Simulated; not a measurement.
Level of theory: DFT PBE, scalar-relativistic, plane waves, PAW. All cells share a 420 eV cutoff and Γ-centred k meshes spaced about 0.3 Å⁻¹ or finer (0.25 for metals, 2π included). No spin polarisation.

These are static total energies at zero pressure.

Two forms of Ge₂Bi₂S were relaxed alike.

A. Space group Imm2 (No. 44), orthorhombic, a = 4.346 Å, b = 12.071 Å, c = 6.198 Å. Ge is surrounded by 1 S at 2.29 Å and 3 Bi at 2.81–2.83 Å; Bi has 3 Ge at 2.81–2.83 Å and 1 Bi at 3.34 Å; around S lie 2 Ge at 2.29 Å.

B. Space group Cmc2_1 (No. 36), orthorhombic, a = 12.102 Å, b = 7.374 Å, c = 7.092 Å. Around Ge lie 1 S at 2.31 Å and 3 Bi at 2.80–2.85 Å; Bi has 3 Ge at 2.80–2.85 Å; S has 2 Ge at 2.31 Å.

Question: Which would you expect to be lower, and how large is the difference?

Answer: B is lower, by 11 meV/atom. A has space group Imm2 (No. 44), 32.5 Å³/atom and no gap on its mesh; B has space group Cmc2_1 (No. 36), 31.6 Å³/atom and no gap. Both come from trial cells of a structure search.

For metals, differences of a few meV/atom aren't resolved. These runs have no spin–orbit coupling, which can matter for Bi. The zero gap of Imm2 may come from the functional, which often closes small gaps, or the cell may be a true semimetal. With atoms moved at random, B came back. A had no clear such test and can be a saddle point.

Wall times, where recorded: PBE cell relaxation (2 runs, 5 to 10 atoms), 6 to 6.3 min each on one thread; PBE phonon run, 26 min on 3 threads. They ran on Intel Xeon 6975P-C (Granite Rapids). Each time covers all that its run computed. The hosts were shared with other jobs. The program was a development build.
